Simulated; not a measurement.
Level of theory: DFT PBE, scalar-relativistic, plane waves, PAW. Cutoff 420 eV, Γ-centred meshes of about 0.25 Å⁻¹ or finer for metals and 0.3 Å⁻¹ for insulators (2π included), Gaussian smearing. No spin polarisation.

A search over trial structures of Ta2Be gave this relaxed cell.

```
Ta Be
1.0
    -3.01553    3.01553    2.45793
     3.01553   -3.01553    2.45793
     3.01553    3.01553   -2.45793
Ta Be
4 2
Direct
  0.66060 0.83940 0.50000
  0.16060 0.66060 0.82121
  0.33940 0.16060 0.50000
  0.83940 0.33940 0.17879
  0.25000 0.25000 0.00000
  0.75000 0.75000 0.00000
```

**Question.** Is it a true minimum?

**Answer.** As far as tested, yes. The phonons on a 2×2×2 q mesh of the computed 6-atom cell show no imaginary mode. (Phonon run: 8×8×8 k mesh, Gaussian smearing of 0.10 eV.) The optical modes at Γ run from 80 to 567 cm⁻¹. Around Ta lie 4 Be at 2.58 Å, 3 Ta at 2.74–2.89 Å and 8 Ta at 3.13–3.20 Å; around Be lie 2 Be at 2.46 Å and 8 Ta at 2.58 Å. The phonon run warned that its eigensolver hadn't fully converged.

Spin–orbit coupling, which can matter for Ta, is left out. Phonons of metals hang on the k mesh and the smearing.

Wall time of the runs, where recorded: PBE cell relaxation (6 atoms), 1.8 min on one thread; PBE phonon run, 14 min on 3 threads. They ran on AMD EPYC 7571. This isn't a like-for-like benchmark. The hosts were shared, and the program was a development build.
